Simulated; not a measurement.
# Relaxing antimony (hcp)

These are results of DFT, revPBE, plane waves (420 eV) with PAW, scalar-relativistic, not measurements. (PAW data from PBE, frozen cores regenerated.)

k-point mesh 11×11×6, Fermi-Dirac smearing 0.1 eV, no spin polarisation. Cell and atoms relax.

Starting structure:

```xyz
2
Lattice="3.3750 0.0000 0.0000 -1.6875 2.9228 0.0000 0.0000 0.0000 5.5113" Properties=species:S:1:pos:R:3 pbc="T T T"
Sb    0.0000    1.9485    1.3778
Sb    1.6875    0.9743    4.1335
```

**Question.** What cell does the relaxation end in?

**Answer.** P6_3/mmc with a = 3.386 Å, c = 5.609 Å (c/a = 1.657); 27.85 Å³ per atom against 27.18 at the start (2.4 %).

**Question.** How much energy does the relaxation gain?

**Answer.** 3.6 meV per atom.

Timing: the revPBE relaxation behind this (2 atoms in its input) took 3.2 s on 2 threads of Intel Xeon 6975P-C (Granite Rapids). The host was shared, so the time is rough. The program was a development build.
